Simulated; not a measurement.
These are results of DFT PBE, scalar-relativistic, plane waves, PAW, not measurements. All cells share a 420 eV cutoff and Γ-centred k meshes spaced at most about 0.3 Å⁻¹ (about 0.25 or finer for metals, 2π included). Spin is collinear in cells that carry moments; the others ran without spin or lost their moments.

These are static total energies at zero pressure.

Two forms of Be2CoO3 were relaxed alike.

A. (opposed moments near 2.3 μB on the magnetic atoms; signs in the order of the file 0 0 0 0 + − 0 0 0 0 0 0)

```yaml
crystal:
  lattice:
    - [2.73240, 0.00000, 0.00000]
    - [-1.36620, 2.36632, 0.00000]
    - [0.00000, 0.00000, 14.95858]
  atoms:
    - { symbol: Be, position: [0.00000, 0.00000, 0.00896] }
    - { symbol: Be, position: [0.66667, 0.33333, 0.15635] }
    - { symbol: Be, position: [0.00000, 0.00000, 0.50896] }
    - { symbol: Be, position: [0.66667, 0.33333, 0.65635] }
    - { symbol: Co, position: [0.33333, 0.66667, 0.32292] }
    - { symbol: Co, position: [0.33333, 0.66667, 0.82292] }
    - { symbol: O, position: [0.66667, 0.33333, 0.04563] }
    - { symbol: O, position: [0.33333, 0.66667, 0.19124] }
    - { symbol: O, position: [0.66667, 0.33333, 0.54563] }
    - { symbol: O, position: [0.33333, 0.66667, 0.69124] }
    - { symbol: O, position: [0.00000, 0.00000, 0.39991] }
    - { symbol: O, position: [0.00000, 0.00000, 0.89991] }
```

B. (no moments)

```yaml
crystal:
  lattice:
    - [2.72725, 0.00000, 0.00000]
    - [-1.36363, 2.36187, 0.00000]
    - [0.00000, 0.00000, 10.82911]
  atoms:
    - { symbol: Be, position: [0.33333, 0.66667, 0.62102] }
    - { symbol: Be, position: [0.00000, 0.00000, 0.36214] }
    - { symbol: Co, position: [0.33333, 0.66667, 0.05387] }
    - { symbol: O, position: [0.00000, 0.00000, 0.98146] }
    - { symbol: O, position: [0.00000, 0.00000, 0.62100] }
    - { symbol: O, position: [0.33333, 0.66667, 0.36052] }
```

Question: Which form is favoured at zero pressure, and by what margin per atom?

Answer: A is lower, by 126 meV/atom. A has Be and Co ordered on zinc blende sites, space group P3m1 (No. 156), 8.1 Å³/atom and no gap on its mesh; B has space group P3m1 (No. 156), 11.6 Å³/atom and no gap. Counting O atoms around Be and Co (those within 1.25 times the shortest such distance or 1.15 times the sum of covalent radii), A has Be 4, Co 4 and B has Be 3, Co 3. Their magnetic states differ too, which can make part of the margin. Both come from invented guesses.

No dispersion correction is applied, so the spacing and binding between layers, chains or molecules are poorly described (P3m1 at 11.6 Å³/atom), and this can change margins and order among such cells. In such compounds of Co a zero gap at this level may well be an artefact, since no Hubbard U is applied. In P3m1 at 11.6 Å³/atom an odd number of electrons in the primitive cell allows no gap without spin; a larger cell or a magnetic state could open one. A magnetic state wasn't ruled out in cells without spin, among them P3m1 at 11.6 Å³/atom. The magnetic state reached may not be the lowest. Cells relaxed within their symmetry can be saddle points. Some structure types and database cells were kept out of the candidates from the start, so a known form may be missing.
